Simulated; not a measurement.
The calculation used an electronic-structure code, DFT PBE, scalar-relativistic, plane waves, PAW. The final run on the 5-atom cell used 420 eV, a Γ-centred 18×18×18 mesh, 0.10 eV smearing and no spin polarisation.

Formation energies are uncorrected and count from the elements' standard states at the same level.

Task: Find a candidate trigonal metal that holds Be and 1 more element, with a formation energy near −1.25 eV/atom and a density near 1.7 g/cm³, in a cell of 5 atoms.

Result: Be3F2, space group R-3m (No. 166). Be on a site of symmetry 3m is surrounded by 3 F at 1.69 Å; Be on a site of symmetry -3m has 6 Be at 2.48 Å; F has 3 Be at 1.69 Å.

```
Be F
1.0
     1.23962    0.71570   12.25386
    -1.23962    0.71570   12.25386
     0.00000   -1.43139   12.25386
Be F
3 2
Direct
  0.80749 0.80749 0.80749
  0.19251 0.19251 0.19251
  0.00000 0.00000 0.00000
  0.55028 0.55028 0.55028
  0.44972 0.44972 0.44972
```

- Volume per atom: 13.0 Å³
- Density: 1.7 g/cm³
- Formation energy: −1.25 eV/atom
- Gap on the 18×18×18 mesh of the 5-atom cell: 0 eV (a metal)

The structure comes from a generated guess, relaxed at this level; another structure or a mixture of phases may lie lower. Other answers may fit too; this one was computed.

Weakly bound directions are ill-defined at this level, which has no dispersion term. A structure relaxed within its symmetry needn't be a true minimum.

Wall times with 5 atoms in the input, where recorded: PBE single point (3 runs), 1.2 to 8.5 s each; PBE cell relaxation (3 runs), 44 s to 11 min each. They ran on one thread of Arm Neoverse V2. The times give a sense of scale, and aren't a controlled comparison. The hosts were shared, so the times are rough. The program was a development build.
